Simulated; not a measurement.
ZrAs:

```
Zr As
1.0
     2.94855    0.00000    0.00000
    -1.47428    2.55352    0.00000
     0.00000    0.00000    5.81008
Zr As
1 1
Cartesian
  0.0000 0.0000 2.2580
  0.0000 0.0000 5.7292
```

The cell was built by a generator and needn't be a form met in nature.

| Item | Value |
| --- | --- |
| Program | unnamed code |
| Task | relaxation of cell and atoms |
| Functional | PBEsol0 |
| Potentials or basis | built-in PAW |
| Cutoff | 420 eV (not typed: the program's choice for these potentials) |
| k mesh | 5 × 5 × 3 |
| Occupations | fermi-dirac, width 0.05 eV |
| Spin | no spin polarisation |

At the start: volume 21.87 Å³/atom.

Question: How do energy, volume and symmetry change on relaxing?

Answer: It ends after 10 steps and the volume is 22.52 Å³/atom (+3.0 %); space group P6/mmm (No. 191, to 0.05 Å).

Step by step:
| step | energy change (eV) | largest force (eV/Å) | volume (Å³) |
| --- | --- | --- | --- |
| 1 | 0.0000 | 3.6611 | 43.75 |
| 2 | -0.8889 | 0.9719 | 46.61 |
| 3 | -1.1555 | 0.4031 | 44.98 |
| 4 | -1.1584 | 0.6697 | 44.08 |
| 5 | -1.1821 | 0.0177 | 45.75 |
| 6 | -1.1846 | 0.0469 | 45.05 |
| 7 | -1.1852 | 0.0025 | 45.02 |
| 8 | -1.1853 | 0.0001 | 45.04 |
| 9 | -1.1853 | 0.0000 | 45.04 |
| 10 | -1.1862 | 0.0000 | 45.04 |

Final structure:
```cif
data_structure
_symmetry_space_group_name_H-M 'P 1'
_symmetry_Int_Tables_number 1
_cell_length_a 3.1500
_cell_length_b 3.1500
_cell_length_c 5.2411
_cell_angle_alpha 90.000
_cell_angle_beta 90.000
_cell_angle_gamma 120.000
_cell_volume 45.04
loop_
_atom_site_label
_atom_site_type_symbol
_atom_site_fract_x
_atom_site_fract_y
_atom_site_fract_z
_atom_site_occupancy
Zr1 Zr 0.00000 0.00000 0.43736 1
As1 As 0.00000 0.00000 0.93736 1
```

Caveat: the k mesh is coarse (spacing up to 0.49 Å⁻¹), so the values aren't converged, least of all with exact exchange; the plane-wave basis is chosen anew once the cell has moved, so the energies of steps on either side of that aren't comparable; the PAW data sets come from PBE, with cores solved anew for the run's functional, which leaves a small shift of forces and pressure.

Run time: a run of the PBEsol0 cell relaxation behind this (2 atoms in its input) took 2.1 min on 2 threads of Arm Neoverse V2, with a peak memory of 0.91 GiB. Launch command: `dft run input.yaml --threads 2 --pin off --max-ram 5632MiB --backend cpu --events-out ev --progress --plain --runs-dir out`. The host was shared with other jobs. The program was a development build.
